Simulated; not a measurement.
This is a relaxation of cell and atoms with a PAW code on an ordered 6-atom cell of In₃As₂N on the zincblende lattice (I-4m2); the level of theory is r2SCAN. The starting cell comes from a relaxation with PBE.

```yaml
crystal:
  lattice:
    - [-2.0550147792, 2.0550147792, 8.6455126447]
    - [2.0550147792, -2.0550147792, 8.6455126447]
    - [2.0550147792, 2.0550147792, -8.6455126447]
  atoms:
    - { symbol: "N", position: [0.0, 0.0, 0.0] }
    - { symbol: In, position: [0.5609700449, 0.0609700449, 0.5] }
    - { symbol: As, position: [0.6557233461, 0.6557233461, 0.0] }
    - { symbol: In, position: [0.25, 0.75, 0.5] }
    - { symbol: As, position: [0.3442766539, 0.3442766539, 0.0] }
    - { symbol: In, position: [0.9390299551, 0.4390299551, 0.5] }
kpoints:
  mp_grid: { grid: [8, 8, 8] }
hamiltonian:
  xc: r2scan
scf:
  occupations: { method: fermi_dirac, width: 0.02 }
relax:
  f_tol: 0.005
  cell: {}
```

The trajectory has 5 recorded frames, each with fractional positions and then forces in eV/Å along x, y and z. Some frames, the last among them, repeat a geometry solved again on a basis re-selected at its cell; pressure is positive in compression.

Step 1: energy 0.0 meV/atom from step 1, largest force component 0.025 eV/Å, pressure -2.49 GPa; a = 9.121 Å, b = 9.121 Å, c = 9.121 Å, α = 153.96°, β = 153.96°, γ = 37.16°
```
N  0.0000 0.0000 0.0000     0.000   0.000   0.000
In 0.5610 0.0610 0.5000     0.000   0.000   0.025
As 0.6557 0.6557 0.0000     0.000   0.000  -0.022
In 0.2500 0.7500 0.5000     0.000   0.000   0.000
As 0.3443 0.3443 0.0000     0.000   0.000   0.022
In 0.9390 0.4390 0.5000     0.000   0.000  -0.025
```

Question: How does the relaxation go on, and where does it end?

Answer:
Step 2: energy -4.9 meV/atom from step 1, largest force component 0.139 eV/Å, pressure +1.52 GPa; a = 8.926 Å, b = 8.926 Å, c = 8.926 Å, α = 153.82°, β = 153.82°, γ = 37.36°
```
N  0.0000 0.0000 0.0000     0.000   0.000   0.000
In 0.5612 0.0612 0.5000     0.000   0.000  -0.139
As 0.6556 0.6556 0.0000     0.000   0.000   0.035
In 0.2500 0.7500 0.5000     0.000   0.000   0.000
As 0.3444 0.3444 0.0000     0.000   0.000  -0.035
In 0.9388 0.4388 0.5000     0.000   0.000   0.139
```

Step 3: energy -7.1 meV/atom from step 1, largest force component 0.025 eV/Å, pressure -0.09 GPa; a = 8.982 Å, b = 8.982 Å, c = 8.982 Å, α = 153.81°, β = 153.81°, γ = 37.38°
```
N  0.0000 0.0000 0.0000     0.000   0.000   0.000
In 0.5604 0.0604 0.5000     0.000   0.000   0.025
As 0.6554 0.6554 0.0000     0.000   0.000   0.003
In 0.2500 0.7500 0.5000     0.000   0.000   0.000
As 0.3446 0.3446 0.0000     0.000   0.000  -0.003
In 0.9396 0.4396 0.5000     0.000   0.000  -0.025
```

Step 4: energy -7.1 meV/atom from step 1, largest force component 0.004 eV/Å, pressure -0.01 GPa; a = 8.975 Å, b = 8.975 Å, c = 8.975 Å, α = 153.79°, β = 153.79°, γ = 37.41°
```
N  0.0000 0.0000 0.0000     0.000   0.000   0.000
In 0.5606 0.0606 0.5000     0.000   0.000  -0.004
As 0.6555 0.6555 0.0000     0.000   0.000  -0.003
In 0.2500 0.7500 0.5000     0.000   0.000   0.000
As 0.3445 0.3445 0.0000     0.000   0.000   0.003
In 0.9394 0.4394 0.5000     0.000   0.000   0.004
```

Step 5: energy -7.0 meV/atom from step 1, largest force component 0.004 eV/Å, pressure -0.01 GPa; a = 8.975 Å, b = 8.975 Å, c = 8.975 Å, α = 153.79°, β = 153.79°, γ = 37.41°
```
N  0.0000 0.0000 0.0000     0.000   0.000   0.000
In 0.5606 0.0606 0.5000     0.000   0.000  -0.004
As 0.6555 0.6555 0.0000     0.000   0.000  -0.003
In 0.2500 0.7500 0.5000     0.000   0.000   0.000
As 0.3445 0.3445 0.0000     0.000   0.000   0.003
In 0.9394 0.4394 0.5000     0.000   0.000   0.004
```

In 4 steps the volume changed by -3.6 %; between the first SCF and the last, each on a basis chosen for its cell, the energy fell by 7.0 meV an atom. Final cell: the symmetry is I-4m2 (No. 119, tetragonal); a = 4.070 Å, c = 17.003 Å in the conventional setting, 23.47 Å³ an atom. N has 4 In at 2.28 Å; In has 2 N at 2.28 Å and 2 As at 2.60 Å; As has 4 In at 2.59–2.60 Å; In has 4 As at 2.59 Å.

Run as `dft run input.yaml --threads 4 --pin off --max-ram 6451MiB --backend cpu --events-out ev --progress --plain --runs-dir out`.

Question: It ran on 4 threads of Arm Neoverse V2, with other jobs on the host. About how long did it take, and what peak of host memory did it reach?

Answer: About 77 s, with a peak of 0.9 GiB.

The cell comes from a prototype generator: it can be a known phase or a hypothetical one. Spin polarisation is off.
